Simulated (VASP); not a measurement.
# CuO (P-6m2) in VASP: a series of runs

One crystal, CuO, is run at these levels: PBE; tasks: band structure.

All numbers are computed with VASP 6.6.1; they aren't measurements. Logs are shortened: lines on timing, memory, paths and dates and some standing lists are left out, and cuts for length are marked.

### Step 1. Starting point

It takes space group P-6m2 (No. 187, hexagonal). The conventional cell has a = 2.836 Å, b = 2.836 Å, c = 2.768 Å, α = 90.00°, β = 90.00°, γ = 120.00°. Cu (site symmetry -6m2) has 6 O at 2.14 Å as nearest neighbours. O (site symmetry -6m2) has 6 Cu at 2.14 Å as nearest neighbours.

Measurements of this composition are mostly on another form, of space group No. 15.

### Step 2. Band structure, PBE

Contents of INCAR:

```
  PREC = Accurate
  ENCUT = 400
  EDIFF = 1E-6
  ISMEAR = -1
  SIGMA = 0.05
  LREAL = False
  LASPH = True
  NELM = 100
  ALGO = Normal
  ISIF = 2
  LWAVE = False
  LCHARG = False
  LMAXMIX = 4
  GGA = PE
  NBANDS = 16
```

Contents of KPOINTS:

```
regular mesh
0
Gamma
  11 11 10
```

Contents of POSCAR:

```
CuO
1.0
    2.8363251100      0.0000000000      0.0000000000
   -1.4181625500      2.4563296000      0.0000000000
    0.0000000000      0.0000000000      2.7681127800
Cu O
1 1
Direct
    0.0000000000      0.0000000000      0.0000000000
    0.6666666667      0.3333333333      0.5000000000
```

Contents of KPOINTS_OPT:

```
path GMKGALHA,LM,KH
15
line-mode
reciprocal
 0.0000000000  0.0000000000  0.0000000000  G
 0.5000000000  0.0000000000  0.0000000000  M

 0.5000000000  0.0000000000  0.0000000000  M
 0.3333333333  0.3333333333  0.0000000000  K

 0.3333333333  0.3333333333  0.0000000000  K
 0.0000000000  0.0000000000  0.0000000000  G

 0.0000000000  0.0000000000  0.0000000000  G
 0.0000000000  0.0000000000  0.5000000000  A

 0.0000000000  0.0000000000  0.5000000000  A
 0.5000000000  0.0000000000  0.5000000000  L

 0.5000000000  0.0000000000  0.5000000000  L
 0.3333333333  0.3333333333  0.5000000000  H

 0.3333333333  0.3333333333  0.5000000000  H
 0.0000000000  0.0000000000  0.5000000000  A

 0.5000000000  0.0000000000  0.5000000000  L
 0.5000000000  0.0000000000  0.0000000000  M

 0.3333333333  0.3333333333  0.0000000000  K
 0.3333333333  0.3333333333  0.5000000000  H
```

Potentials or basis: VASP PAW PBE potentials, release 64 (Cu, O_s).

Run with:

```console
> cat potpaw_PBE.64/Cu/POTCAR potpaw_PBE.64/O_s/POTCAR > POTCAR
> mpirun -np 1 vasp_std > vasp.out
```

OUTCAR:

```text
PREC = Accurate
   ENCUT = 400
   EDIFF = 1E-6
   ISMEAR = -1
   LREAL = False
   LASPH = True
   NELM = 100
   ISIF = 2
   GGA = PE

 ion  position               nearest neighbor table
   1  0.000  0.000  0.000-   2 2.14   2 2.14   2 2.14   2 2.14   2 2.14   2 2.14
   2  0.667  0.333  0.500-   1 2.14   1 2.14   1 2.14   1 2.14   1 2.14   1 2.14

  LATTYP: Found a hexagonal cell.
 ALAT       =     2.8363251100
 C/A-ratio  =     0.9759504544

  Lattice vectors:

 A1 = (   2.8363251100,   0.0000000000,   0.0000000000)
 A2 = (  -1.4181625500,   2.4563296000,   0.0000000000)
 A3 = (   0.0000000000,   0.0000000000,   2.7681127800)

Analysis of symmetry for initial positions (statically):
=====================================================================
 Subroutine PRICEL returns:
 Original cell was already a primitive cell.

 Routine SETGRP: Setting up the symmetry group for a
 hexagonal supercell.

 Subroutine GETGRP returns: Found 12 space group operations
 (whereof 12 operations were pure point group operations)
 out of a pool of 24 trial point group operations.

The static configuration has the point symmetry D_3h.

Analysis of symmetry for dynamics (positions and initial velocities):
=====================================================================
 Subroutine PRICEL returns:
 Original cell was already a primitive cell.

 Routine SETGRP: Setting up the symmetry group for a
 hexagonal supercell.

 Subroutine GETGRP returns: Found 12 space group operations
 (whereof 12 operations were pure point group operations)
 out of a pool of 24 trial point group operations.

The dynamic configuration has the point symmetry D_3h.

 Subroutine INISYM returns: Found 12 space group operations
 (whereof 12 operations are pure point group operations),
 and found     1 'primitive' translations

----------------------------------------------------------------------------------------

                                     Primitive cell

  volume of cell :      19.2853

  direct lattice vectors                    reciprocal lattice vectors
     2.836325110  0.000000000  0.000000000     0.352568892  0.203555744  0.000000000
    -1.418162550  2.456329600  0.000000000     0.000000000  0.407111489  0.000000000
     0.000000000  0.000000000  2.768112780     0.000000000  0.000000000  0.361256957

  length of vectors
     2.836325110  2.836325109  2.768112780     0.407111488  0.407111489  0.361256957

  position of ions in fractional coordinates (direct lattice)
     0.000000000  0.000000000  0.000000000
     0.666666667  0.333333333  0.500000000
[... 78 lines left out ...]
   LREAL  =      F    real-space projection
   EDIFFG = 0.1E-04   stopping-criterion for IOM
   NSW    =      0    number of steps for IOM
   IBRION =     -1    ionic relax: 0-MD 1-quasi-New 2-CG
   NFREE  =      0    steps in history (QN), initial steepest desc. (CG)
   ISIF   =      2    stress and relaxation
   ISYM   =      2    0-nonsym 1-usesym 2-fastsym
   POTIM  = 0.5000    time-step for ionic-motion
   TEBEG  =    0.0;   TEEND  =   0.0 temperature during run
   PSTRESS=    0.0 pullay stress
   NELECT =      17.0000    total number of electrons
   NUPDOWN=      -1.0000    fix difference up-down
   EMIN   =  10.00;   EMAX   =-10.00  energy-range for DOS
   EFERMI =   0.00;   METHOD = LEGACY
   ISMEAR =    -1;   SIGMA  =   0.05  broadening in eV -4-tet -1-fermi 0-gaus
   EFERMI_NEDOS =   21; number of points for ismear=-14 and -15
   IALGO  =     38    algorithm
   IMIX   =      4    mixing-type and parameters
     AMIX     =   0.40;   BMIX     =  1.00
     AMIX_MAG =   1.60;   BMIX_MAG =  1.00
  volume/ion in A,a.u.               =       9.64        65.07
  Fermi-wavevector in a.u.,A,eV,Ry     =   1.569696  2.966296 33.524031  2.463947
  Thomas-Fermi vector in A             =   2.671540
   LORBIT       =      0    0 simple, 1 ext, 2 COOP (PROOUT), +10 PAW based schemes
   GGA     = PE    functional components
   LHFCALC =     F    Hartree Fock is set to
   AEXX    =    0.0000 exact exchange contribution
   IVDW    =     0    specifies the selected vdW correction
   LEPSILON=     F    determine dielectric tensor
   LRPA    =     F    only Hartree local field effects (RPA)
 non-spin polarized calculation
  energy-cutoff  :      400.00
  volume of cell :       19.29
 maximum number of plane-waves:       363
 NGX is ok and might be reduce to    20
   NGX =  9   NGY =  9   NGZ =  9

 number of electron      17.0000030 magnetization

 Free energy of the ion-electron system (eV)
  ---------------------------------------------------
  ext. energy  EPLUGINS =         0.00000000
  ---------------------------------------------------
  free energy    TOTEN  =        -9.14650022 eV

  energy without entropy =       -9.12278675  energy(sigma->0) =       -9.13464349

 E-fermi :   6.0424     XC(G=0): -12.3529

 val. band max:        6.0381766080   @ k =   0.3636   0.0000   0.3000
 cond. band min:       6.0460824348   @ k =   0.2727   0.0000   0.3000
 fundamental gap:      0.0079058269
 Fermi energy:         6.0423903673

 k-point     1 :       0.0000    0.0000    0.0000
  band No.  band energies     occupation
      1     -13.1676      2.00000
      2       2.4848      2.00000
      3       2.4848      2.00000
      4       2.8457      2.00000
      5       3.4478      2.00000
      6       4.3089      2.00000
[... 433 lines left out ...]
      3       2.1336      2.00000
      4       2.6589      2.00000
      5       3.3157      2.00000
      6       4.1784      2.00000
[... 8 lines left out ...]
     15      29.4170      0.00000
     16      31.5823      0.00000

 [... further k-points ...]

------------------------ aborting loop because EDIFF is reached ----------------------------------------

  FORCE on cell =-STRESS in cart. coord.  units (eV):
  Direction    XX          YY          ZZ          XY          YZ          ZX
  --------------------------------------------------------------------------------------
  -------------------------------------------------------------------------------------
  Total        0.3149116      0.3149116     -0.9254040      0.0000000     -0.0000000      0.0000000
  in kB       26.1621101     26.1621102    -76.8803833      0.0000001     -0.0000000      0.0000000
  external PRESSURE =      -8.1853877 kB  Pullay stress =       0.0000000 kB

 VOLUME and BASIS-vectors are now :
 -----------------------------------------------------------------------------
  energy-cutoff  :      400.00
  volume of cell :       19.29
      direct lattice vectors                 reciprocal lattice vectors
     2.836325110  0.000000000  0.000000000     0.352568892  0.203555744  0.000000000
    -1.418162550  2.456329600  0.000000000     0.000000000  0.407111489  0.000000000
     0.000000000  0.000000000  2.768112780     0.000000000  0.000000000  0.361256957

 POSITION                                       TOTAL-FORCE (eV/Angst)
 -----------------------------------------------------------------------------------
      0.00000      0.00000      0.00000        -0.000000     -0.000000      0.000000
      1.41816      0.81878      1.38406         0.000000      0.000000      0.000000
 -----------------------------------------------------------------------------------
    total drift:                                0.000001     -0.000001      0.000000

  FREE ENERGIE OF THE ION-ELECTRON SYSTEM (eV)
  ---------------------------------------------------
  free  energy   TOTEN  =        -9.1465002186 eV

  energy  without entropy=       -9.1227867539  energy(sigma->0) =       -9.13464349
```

OSZICAR:

```text
N       E                     dE             d eps       ncg     rms          rms(c)
DAV:   1     0.693154677255E+02    0.69315E+02   -0.71006E+03  3408   0.134E+03
DAV:   2    -0.970884202383E+01   -0.79024E+02   -0.72510E+02  3152   0.253E+02
DAV:   3    -0.121600494523E+02   -0.24512E+01   -0.23407E+01  3816   0.488E+01
[... 20 lines left out ...]
DAV:   9     0.221893888776E+04   -0.21503E-06     2144
       N       E                     dE             ncg
DAV:   1     0.327214095226E+05   -0.21491E+05     1376
DAV:   2     0.297658455719E+05   -0.29556E+04     1288
DAV:   3     0.296540860848E+05   -0.11176E+03     1496
DAV:   4     0.296530340932E+05   -0.10520E+01     1488
DAV:   5     0.296530153373E+05   -0.18756E-01     1648
DAV:   6     0.296530148679E+05   -0.46943E-03     1512
DAV:   7     0.296530148497E+05   -0.18213E-04     1632
DAV:   8     0.296530148491E+05   -0.55608E-06     1136
```

Wall time 14 s (1 thread of Intel Xeon 6975P-C (Granite Rapids), shared host); peak memory 0.14 GiB.

Results:

```
Free energy             : -9.1465 eV
Pressure                : -0.8 GPa
Band gap along the path : none (metal or under the smearing width)
```

Levels at the corners of the path, in eV from the Fermi level:
```csv
point,band 5,band 6,band 7,band 8,band 9,band 10,band 11,band 12
Γ,-2.59,-1.73,-1.73,-0.13,-0.13,1.10,15.21,16.71
M,-2.84,-1.85,-1.28,-1.21,0.28,5.99,8.82,15.39
M,-2.84,-1.85,-1.28,-1.21,0.28,5.99,8.82,15.39
K,-2.08,-1.91,-1.65,-1.64,0.55,8.86,9.56,10.34
K,-2.08,-1.91,-1.65,-1.64,0.55,8.86,9.56,10.34
Γ,-2.59,-1.73,-1.73,-0.13,-0.13,1.10,15.21,16.71
Γ,-2.59,-1.73,-1.73,-0.13,-0.13,1.10,15.21,16.71
A,-2.20,-2.20,-1.51,-0.18,-0.18,7.16,7.65,21.07
A,-2.20,-2.20,-1.51,-0.18,-0.18,7.16,7.65,21.07
L,-1.88,-1.41,-1.36,-1.17,0.55,5.14,11.47,11.49
L,-1.88,-1.41,-1.36,-1.17,0.55,5.14,11.47,11.49
H,-2.12,-1.62,-1.49,-0.48,0.50,6.19,7.49,12.68
H,-2.12,-1.62,-1.49,-0.48,0.50,6.19,7.49,12.68
A,-2.20,-2.20,-1.51,-0.18,-0.18,7.16,7.65,21.07
L,-1.88,-1.41,-1.36,-1.17,0.55,5.14,11.47,11.49
M,-2.84,-1.85,-1.28,-1.21,0.28,5.99,8.82,15.39
K,-2.08,-1.91,-1.65,-1.64,0.55,8.86,9.56,10.34
H,-2.12,-1.62,-1.49,-0.48,0.50,6.19,7.49,12.68
```

Caveat: an odd number of electrons without spin polarisation forces a metal; a magnetic or distorted state may lie lower; the run has no spin polarisation; semilocal functionals often make such compounds metallic where correlation or magnetic order opens a gap, which also shifts bond lengths.

### Step 3. Band structure, PBE

POSCAR is that of step 2.

Contents of INCAR.step1:

```
  PREC = Accurate
  ENCUT = 520
  EDIFF = 1E-6
  ISMEAR = -1
  SIGMA = 0.05
  LREAL = False
  LASPH = True
  NELM = 60
  ALGO = Normal
  ISIF = 2
  LWAVE = False
  LCHARG = True
  LMAXMIX = 4
  GGA = PE
```

Contents of KPOINTS.step1:

```
Automatic mesh
0
Gamma
  11 11 10
```

Contents of INCAR.step2:

```
  PREC = Accurate
  ENCUT = 520
  EDIFF = 1E-6
  ISMEAR = 0
  SIGMA = 0.05
  LREAL = False
  LASPH = True
  NELM = 60
  ALGO = Normal
  ISIF = 2
  LWAVE = False
  LCHARG = False
  LMAXMIX = 4
  GGA = PE
  ICHARG = 11
```

Contents of KPOINTS.step2:

```
path GMKGALHA,LM,KH
20
line-mode
reciprocal
 0.0000000000  0.0000000000  0.0000000000  G
 0.5000000000  0.0000000000  0.0000000000  M

 0.5000000000  0.0000000000  0.0000000000  M
 0.3333333333  0.3333333333  0.0000000000  K

 0.3333333333  0.3333333333  0.0000000000  K
 0.0000000000  0.0000000000  0.0000000000  G

 0.0000000000  0.0000000000  0.0000000000  G
 0.0000000000  0.0000000000  0.5000000000  A

 0.0000000000  0.0000000000  0.5000000000  A
 0.5000000000  0.0000000000  0.5000000000  L

 0.5000000000  0.0000000000  0.5000000000  L
 0.3333333333  0.3333333333  0.5000000000  H

 0.3333333333  0.3333333333  0.5000000000  H
 0.0000000000  0.0000000000  0.5000000000  A

 0.5000000000  0.0000000000  0.5000000000  L
 0.5000000000  0.0000000000  0.0000000000  M

 0.3333333333  0.3333333333  0.0000000000  K
 0.3333333333  0.3333333333  0.5000000000  H
```

Potentials or basis: VASP PAW PBE potentials, release 54 (Cu, O).

Run with:

```console
> cat potpaw_PBE.54/Cu/POTCAR potpaw_PBE.54/O/POTCAR > POTCAR
> cp INCAR.step1 INCAR
> cp KPOINTS.step1 KPOINTS
> mpirun -np 1 vasp_std > vasp.out
> cp INCAR.step2 INCAR
> cp KPOINTS.step2 KPOINTS
> mpirun -np 1 vasp_std > vasp.out
```

Wall time 16 s (1 thread of Intel Xeon 6975P-C (Granite Rapids), shared host); peak memory 0.16 GiB.

Results (log left out):

* Band gap along the path: none (metal or under the smearing width)

Levels at the corners of the path, in eV from the Fermi level:
| point | band 6 | band 7 | band 8 | band 9 | band 10 | band 11 |
| --- | --- | --- | --- | --- | --- | --- |
| Γ | -1.74 | -1.74 | -0.13 | -0.13 | 1.11 | 15.18 |
| M | -1.85 | -1.28 | -1.21 | 0.28 | 5.99 | 8.83 |
| M | -1.85 | -1.28 | -1.21 | 0.28 | 5.99 | 8.83 |
| K | -1.91 | -1.65 | -1.64 | 0.55 | 8.86 | 9.56 |
| K | -1.91 | -1.65 | -1.64 | 0.55 | 8.86 | 9.56 |
| Γ | -1.74 | -1.74 | -0.13 | -0.13 | 1.11 | 15.18 |
| Γ | -1.74 | -1.74 | -0.13 | -0.13 | 1.11 | 15.18 |
| A | -2.20 | -1.51 | -0.18 | -0.18 | 7.16 | 7.65 |
| A | -2.20 | -1.51 | -0.18 | -0.18 | 7.16 | 7.65 |
| L | -1.41 | -1.36 | -1.17 | 0.55 | 5.13 | 11.47 |
| L | -1.41 | -1.36 | -1.17 | 0.55 | 5.13 | 11.47 |
| H | -1.62 | -1.49 | -0.48 | 0.50 | 6.19 | 7.48 |
| H | -1.62 | -1.49 | -0.48 | 0.50 | 6.19 | 7.48 |
| A | -2.20 | -1.51 | -0.18 | -0.18 | 7.16 | 7.65 |
| L | -1.41 | -1.36 | -1.17 | 0.55 | 5.13 | 11.47 |
| M | -1.85 | -1.28 | -1.21 | 0.28 | 5.99 | 8.83 |
| K | -1.91 | -1.65 | -1.64 | 0.55 | 8.86 | 9.56 |
| H | -1.62 | -1.49 | -0.48 | 0.50 | 6.19 | 7.48 |

Caveat: the log is that of the step along the path at fixed density, whose energy, stress, charges and moments have no meaning; an odd number of electrons without spin polarisation forces a metal; a magnetic or distorted state may lie lower; the run has no spin polarisation; semilocal functionals often make such compounds metallic where correlation or magnetic order opens a gap, which also shifts bond lengths.

### Step 4. Band structure, PBE

POSCAR is that of step 3.

Contents of INCAR.step1:

```
SYSTEM = CuO
PREC = Accurate ; ENCUT = 500
EDIFF = 1E-7 ; ISMEAR = -1
SIGMA = 0.05 ; LREAL = .False.
LASPH = .True. ; NELM = 100
ALGO = Normal ; ISIF = 2
LWAVE = .False. ; LCHARG = .True.
LMAXMIX = 4 ; GGA = PE
NBANDS = 16
```

Contents of KPOINTS.step1:

```
Automatic mesh
0
Gamma
  11 11 10
  0 0 0
```

Contents of INCAR.step2:

```
SYSTEM = CuO
PREC = Accurate ; ENCUT = 500
EDIFF = 1E-7 ; ISMEAR = 0
SIGMA = 0.05 ; LREAL = .False.
LASPH = .True. ; NELM = 100
ALGO = Normal ; ISIF = 2
LWAVE = .False. ; LCHARG = .False.
LMAXMIX = 4 ; GGA = PE
NBANDS = 16 ; ICHARG = 11
```

KPOINTS.step2: that of step 3 with these lines changed.

```diff
@@ -1,3 +1,3 @@
 path GMKGALHA,LM,KH
-20
+10
 line-mode
```

Run with:

```console
> cat potpaw_PBE.54/Cu/POTCAR potpaw_PBE.54/O/POTCAR > POTCAR
> cp INCAR.step1 INCAR
> cp KPOINTS.step1 KPOINTS
> mpirun -np 1 vasp_std > vasp.out
> cp INCAR.step2 INCAR
> cp KPOINTS.step2 KPOINTS
> mpirun -np 1 vasp_std > vasp.out
```

It took 15 s on 1 thread of Intel Xeon 6975P-C (Granite Rapids), shared host; peak memory 0.15 GiB.

The run converged. Its results:

| Quantity | Value |
| --- | --- |
| Band gap along the path | none (metal or under the smearing width) |

Levels at the corners of the path, in eV from the Fermi level:
| point | band 4 | band 5 | band 6 | band 7 | band 8 | band 9 | band 10 | band 11 | band 12 | band 13 |
| --- | --- | --- | --- | --- | --- | --- | --- | --- | --- | --- |
| Γ | -3.20 | -2.59 | -1.74 | -1.74 | -0.13 | -0.13 | 1.11 | 15.18 | 16.69 | 16.69 |
| M | -2.93 | -2.84 | -1.85 | -1.28 | -1.21 | 0.28 | 5.99 | 8.83 | 15.36 | 17.22 |
| M | -2.93 | -2.84 | -1.85 | -1.28 | -1.21 | 0.28 | 5.99 | 8.83 | 15.36 | 17.22 |
| K | -3.91 | -2.08 | -1.91 | -1.65 | -1.64 | 0.55 | 8.86 | 9.57 | 10.33 | 18.69 |
| K | -3.91 | -2.08 | -1.91 | -1.65 | -1.64 | 0.55 | 8.86 | 9.57 | 10.33 | 18.69 |
| Γ | -3.20 | -2.59 | -1.74 | -1.74 | -0.13 | -0.13 | 1.11 | 15.18 | 16.69 | 16.69 |
| Γ | -3.20 | -2.59 | -1.74 | -1.74 | -0.13 | -0.13 | 1.11 | 15.18 | 16.69 | 16.69 |
| A | -3.18 | -2.20 | -2.20 | -1.51 | -0.18 | -0.18 | 7.16 | 7.65 | 21.05 | 21.05 |
| A | -3.18 | -2.20 | -2.20 | -1.51 | -0.18 | -0.18 | 7.16 | 7.65 | 21.05 | 21.05 |
| L | -4.23 | -1.88 | -1.41 | -1.36 | -1.17 | 0.55 | 5.13 | 11.47 | 11.48 | 14.45 |
| L | -4.23 | -1.88 | -1.41 | -1.36 | -1.17 | 0.55 | 5.13 | 11.47 | 11.48 | 14.45 |
| H | -4.18 | -2.13 | -1.62 | -1.49 | -0.48 | 0.50 | 6.19 | 7.48 | 12.67 | 14.87 |
| H | -4.18 | -2.13 | -1.62 | -1.49 | -0.48 | 0.50 | 6.19 | 7.48 | 12.67 | 14.87 |
| A | -3.18 | -2.20 | -2.20 | -1.51 | -0.18 | -0.18 | 7.16 | 7.65 | 21.05 | 21.05 |
| L | -4.23 | -1.88 | -1.41 | -1.36 | -1.17 | 0.55 | 5.13 | 11.47 | 11.48 | 14.45 |
| M | -2.93 | -2.84 | -1.85 | -1.28 | -1.21 | 0.28 | 5.99 | 8.83 | 15.36 | 17.22 |
| K | -3.91 | -2.08 | -1.91 | -1.65 | -1.64 | 0.55 | 8.86 | 9.57 | 10.33 | 18.69 |
| H | -4.18 | -2.13 | -1.62 | -1.49 | -0.48 | 0.50 | 6.19 | 7.48 | 12.67 | 14.87 |

Caveat: the log is that of the step along the path at fixed density, whose energy, stress, charges and moments have no meaning; an odd number of electrons without spin polarisation forces a metal; a magnetic or distorted state may lie lower; the run has no spin polarisation; semilocal functionals often make such compounds metallic where correlation or magnetic order opens a gap, which also shifts bond lengths.
